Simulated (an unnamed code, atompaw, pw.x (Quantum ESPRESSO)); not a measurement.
chlorine (Cl): does the PAW (atompaw) potential hold in the solid?

- Element: Cl (Z = 17)
- Generator: atompaw 4.2.0.5
- Type: PAW
- Functional: PBEsol
- Relativity: scalar-relativistic
- Frozen core: [Ne]
- Valence charge: 7
- Reference configuration: 3s2 3p5
- Partial waves: 3s (bound): rc 1.40 bohr; 3s channel at 2.4 Ry: rc 1.40 bohr; 3p (bound): rc 1.40 bohr; 3p channel at 0.05 Ry: rc 1.40 bohr
- Local potential: bessel scheme, radius 1.15 bohr
- Core correction: smooth core density matched at 1.00 bohr
- Augmentation charge: sinc compensation charge, radius 1.30 bohr; PAW radius 1.40 bohr; waves and projectors: custom polynom2 7 10 vanderbiltortho

Atomic tests: cutoffs needed: 18 Ry and 25 Ry (the cutoffs (Ry, on a coarse ladder) from which the occupation-weighted sum of valence levels, in a spherical-Bessel basis at the reference potential, stays within 10 and 1 mRy of its value at 400 Ry); ghost test: no extra level below or beside the all-electron valence levels (s, p, d, f tested) (spherical-Bessel basis up to 400 Ry, 20 bohr box); lowest eigenvalue of the overlap operator: 0.15 (s channel).

Crystal test: bcc Cl in pw.x 7.5, no spin, 14³ k-points, Fermi–Dirac smearing 0.01 Ry, cutoffs 40/400 Ry. The reference is all-electron LAPW (unnamed code) with the same functional, mesh and smearing; V0 and B0 come from Birch–Murnaghan fits to the pressures at five volumes. Errors are pseudo minus all-electron; Δ is the rms difference of the E(V) curves that follow from these fits, minima aligned, over ±6 % about the mean V0. Mesh and smearing are coarse, so the numbers serve the comparison and aren't converged zero-temperature values; the lattice is a test structure that the element need not adopt.

| V (Å³/atom) | P all-electron (GPa) | P pseudo (GPa) |
| --- | --- | --- |
| 18.640 | 2.09 | 3.69 |
| 19.130 | 0.79 | 2.23 |
| 19.621 | -0.32 | 0.96 |
| 20.112 | -1.26 | -0.12 |
| 20.602 | -2.07 | -1.03 |

All-electron: a0 = 3.390 Å (V0 = 19.47 Å³/atom), B0 = 42.6 GPa.

Pseudopotential: mean pressure error (GPa): +1.30; a0 (Å): 3.423; a0 error (%): +0.99; B0 error (%): -2.7; Δ (meV/atom): 5.4. This is a poor potential for the solid.

Task: At the middle volume, how do free energy and pressure move when the wave cutoff is lowered (ecutrho held at 400 Ry)?

Result:

```tsv
cutoff (Ry)	shift of F (meV/atom)	shift of P (GPa)
18	+96.7	-3.95
24	+6.7	-0.33
32	+1.3	+0.00
```

The run at the middle volume (104 k-points, 7 iterations) took about 5.5 s on one core of a shared host (Intel(R) Xeon(R) 6975P-C, 192 threads, 378 GiB, load 60).
